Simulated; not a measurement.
## Sc started on a Pb site in rocksalt PbS, 64 atoms, charge 0

All numbers come from an electronic-structure code (PAW, plane waves, no spin–orbit coupling) at the single k point (¼, ¼, ¼) without its symmetry partners. The atoms were relaxed with PBEsol in a fixed cell; other functionals are single points on those atoms unless said otherwise. The valence top and gap of the host come from its small cell on a dense mesh, with the band extrema sought between the mesh points, lined up by the mean potential, PBEsol gap 0.19 eV, r²SCAN gap 0.55 eV.

Relaxed structure:

```cif
data_structure
_symmetry_space_group_name_H-M 'P 1'
_symmetry_Int_Tables_number 1
_cell_length_a 11.8000
_cell_length_b 11.8000
_cell_length_c 11.8000
_cell_angle_alpha 90.000
_cell_angle_beta 90.000
_cell_angle_gamma 90.000
_cell_volume 1643.03
loop_
_atom_site_label
_atom_site_type_symbol
_atom_site_fract_x
_atom_site_fract_y
_atom_site_fract_z
_atom_site_occupancy
S1 S 0.25120 0.99995 0.00015 1
S2 S 0.25291 0.00007 0.50000 1
S3 S 0.25295 0.49983 0.00019 1
S4 S 0.27387 0.49952 0.49940 1
S5 S 0.75013 0.00020 0.00033 1
S6 S 0.74827 0.00004 0.50050 1
S7 S 0.74832 0.50034 0.00020 1
S8 S 0.72610 0.50062 0.50087 1
S9 S 0.00051 0.25075 0.00012 1
S10 S 0.00053 0.25249 0.49998 1
S11 S 0.00086 0.74968 0.00050 1
S12 S 0.00066 0.74786 0.50064 1
S13 S 0.50036 0.25254 0.00022 1
S14 S 0.49993 0.27392 0.49969 1
S15 S 0.50103 0.74787 0.00028 1
S16 S 0.50123 0.72554 0.50064 1
S17 S 0.00040 0.99983 0.25068 1
S18 S 0.00069 0.00020 0.74960 1
S19 S 0.00036 0.49972 0.25221 1
S20 S 0.00055 0.50034 0.74759 1
S21 S 0.50029 0.99999 0.25249 1
S22 S 0.50087 0.99999 0.74780 1
S23 S 0.49967 0.49955 0.27426 1
S24 S 0.50126 0.50045 0.72614 1
S25 S 0.25017 0.24967 0.24990 1
S26 S 0.25094 0.25053 0.74920 1
S27 S 0.25104 0.74896 0.25079 1
S28 S 0.25184 0.74987 0.75013 1
S29 S 0.74947 0.25039 0.25046 1
S30 S 0.75027 0.25125 0.74979 1
S31 S 0.75040 0.74972 0.25144 1
S32 S 0.75114 0.75051 0.75071 1
Pb1 Pb 0.00053 0.00005 0.00016 1
Pb2 Pb 0.00058 0.00015 0.50015 1
Pb3 Pb 0.00064 0.50012 0.00033 1
Pb4 Pb 0.00219 0.50020 0.50033 1
Pb5 Pb 0.50058 0.00005 0.00009 1
Pb6 Pb 0.50070 0.00123 0.50012 1
Pb7 Pb 0.50074 0.50013 0.00038 1
Pb8 Pb 0.25006 0.24958 0.99981 1
Pb9 Pb 0.25023 0.24976 0.49999 1
Pb10 Pb 0.25050 0.75033 0.00008 1
Pb11 Pb 0.25253 0.74846 0.50022 1
Pb12 Pb 0.75085 0.25006 0.00042 1
Pb13 Pb 0.74893 0.25210 0.50029 1
Pb14 Pb 0.75106 0.75064 0.00058 1
Pb15 Pb 0.75086 0.75039 0.50041 1
Pb16 Pb 0.25005 0.99981 0.24961 1
Pb17 Pb 0.25041 0.00002 0.75034 1
Pb18 Pb 0.25021 0.49982 0.24991 1
Pb19 Pb 0.25259 0.50010 0.74855 1
Pb20 Pb 0.75071 0.00008 0.25005 1
Pb21 Pb 0.75109 0.00043 0.75074 1
Pb22 Pb 0.74898 0.50018 0.25222 1
Pb23 Pb 0.75082 0.50037 0.75049 1
Pb24 Pb 0.00021 0.24956 0.24971 1
Pb25 Pb 0.00060 0.24997 0.75036 1
Pb26 Pb 0.00054 0.75034 0.25001 1
Pb27 Pb 0.00092 0.75055 0.75069 1
Pb28 Pb 0.50042 0.24959 0.24982 1
Pb29 Pb 0.50067 0.25204 0.74852 1
Pb30 Pb 0.50060 0.74837 0.25213 1
Pb31 Pb 0.50077 0.75022 0.75047 1
Sc1 Sc 0.50076 0.50017 0.50011 1
```

Chemical potentials μ are those of reference phases of the elements at zero temperature by the same functional (the usual solids, diamond for C, grey Sn, and the molecules H2, N2, O2, F2, Cl2, Br2 and S8).

```tsv
functional	E(defect) − E(host) − Σ nμ + q·E_VBM (eV)	monopole (eV)	alignment (eV)	formation energy at E_F = VBM (eV)	moment (μB)	wall time, shared host
PBEsol	-2.18	0.00	0.00	-2.18	0.5	28 s on NVIDIA GB300 (relaxation)
r²SCAN	-2.39	0.00	0.00	-2.39	0.9	15 s on NVIDIA GB300
```

The charge may sit partly in a band of the host, at the cell's one k point and not at the band edge; then the formation energy is too high and the charge correction doesn't apply as it stands.

All elements are taken at their own reference at once; growth conditions shift these energies, within the limits that competing phases set.

One k point and a cell of this size can leave errors of several tenths of an eV in such numbers.
